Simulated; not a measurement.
# Ga started on a Si site next to a N vacancy in β-Si3N4, 41 atoms, charge +2 (first site at 0.232, 0.406, 0.417 in fractions of the cell)

All numbers come from an electronic-structure code (PAW, plane waves, no spin–orbit coupling) at the single k point (¼, ¼, ¼) without its symmetry partners. The atoms were relaxed with PBEsol in a fixed cell; other functionals are single points on those atoms unless said otherwise. The valence top and gap of the host come from its small cell on a dense mesh, with the band extrema sought between the mesh points, lined up by the mean potential, PBEsol gap 4.19 eV, HSE06 gap 5.76 eV. The charge correction uses an assumed dielectric constant of 8.

Relaxed structure:

```yaml
crystal:
  lattice:
    - [7.62472, 0.00000, 0.00000]
    - [-3.81236, 6.60320, 0.00000]
    - [0.00000, 0.00000, 8.73130]
  atoms:
    - { symbol: Si, position: [0.17614, 0.76518, 0.07997] }
    - { symbol: Si, position: [0.11039, 0.80800, 0.41598] }
    - { symbol: Si, position: [0.17616, 0.76520, 0.75210] }
    - { symbol: Si, position: [0.23100, 0.40378, 0.07875] }
    - { symbol: Si, position: [0.23095, 0.40375, 0.75332] }
    - { symbol: Si, position: [0.58665, 0.82013, 0.07998] }
    - { symbol: Si, position: [0.73015, 0.92769, 0.41607] }
    - { symbol: Si, position: [0.58673, 0.82013, 0.75215] }
    - { symbol: Si, position: [0.81697, 0.23118, 0.23761] }
    - { symbol: Si, position: [0.81695, 0.23120, 0.59439] }
    - { symbol: Si, position: [0.82302, 0.22935, 0.91603] }
    - { symbol: Si, position: [0.76333, 0.59313, 0.24320] }
    - { symbol: Si, position: [0.76344, 0.59317, 0.58875] }
    - { symbol: Si, position: [0.76863, 0.59343, 0.91602] }
    - { symbol: Si, position: [0.41131, 0.17454, 0.24193] }
    - { symbol: Si, position: [0.41125, 0.17470, 0.59008] }
    - { symbol: Si, position: [0.40597, 0.17246, 0.91602] }
    - { symbol: Ga, position: [0.20345, 0.33056, 0.41595] }
    - { symbol: N, position: [0.32926, 0.66106, 0.08735] }
    - { symbol: N, position: [0.32924, 0.66102, 0.74497] }
    - { symbol: N, position: [0.66792, 0.33739, 0.25441] }
    - { symbol: N, position: [0.66792, 0.33743, 0.57772] }
    - { symbol: N, position: [0.66619, 0.33299, 0.91606] }
    - { symbol: N, position: [0.33496, 0.02567, 0.08160] }
    - { symbol: N, position: [0.32103, 0.03672, 0.41603] }
    - { symbol: N, position: [0.33479, 0.02572, 0.75041] }
    - { symbol: N, position: [0.97039, 0.30221, 0.08131] }
    - { symbol: N, position: [0.92503, 0.22307, 0.41607] }
    - { symbol: N, position: [0.97032, 0.30215, 0.75074] }
    - { symbol: N, position: [0.69919, 0.67131, 0.08100] }
    - { symbol: N, position: [0.74577, 0.70927, 0.41604] }
    - { symbol: N, position: [0.69933, 0.67136, 0.75105] }
    - { symbol: N, position: [0.66032, 0.96917, 0.24123] }
    - { symbol: N, position: [0.66008, 0.96916, 0.59083] }
    - { symbol: N, position: [0.66439, 0.96725, 0.91609] }
    - { symbol: N, position: [0.02724, 0.69478, 0.24579] }
    - { symbol: N, position: [0.02742, 0.69453, 0.58610] }
    - { symbol: N, position: [0.02939, 0.69854, 0.91601] }
    - { symbol: N, position: [0.31527, 0.33432, 0.23477] }
    - { symbol: N, position: [0.31538, 0.33470, 0.59714] }
    - { symbol: N, position: [0.29767, 0.32520, 0.91600] }
```

Chemical potentials μ are those of reference phases of the elements at zero temperature by the same functional (the usual solids, diamond for C, grey Sn, and the molecules H2, N2, O2, F2, Cl2, Br2 and S8).

```csv
functional,E(defect) − E(host) − Σ nμ + q·E_VBM (eV),monopole (eV),alignment (eV),formation energy at E_F = VBM (eV),moment (μB),"wall time, shared host"
PBEsol,4.67,1.33,-0.36,5.64,0 (no spin),36 s on 7 threads of Neoverse-V2 (relaxation)
HSE06,2.91,1.33,-0.27,3.97,0 (no spin),40 s on 7 threads of Neoverse-V2
```

HSE06 one-electron levels near the gap (the ten most localised at most), from the host's valence top, not corrected for the charge's images:

| level (eV) | spin | filling | atoms sharing it | element of the atom with most weight |
| --- | --- | --- | --- | --- |
| 4.15 | both | 0.00 | 6.8 | Ga |
| 4.67 | both | 0.00 | 8.1 | Si |
| 5.79 | both | 0.00 | 11.6 | Si |

All elements are taken at their own reference at once; growth conditions shift these energies, within the limits that competing phases set.

One k point and a cell of this size can leave errors of several tenths of an eV in such numbers.
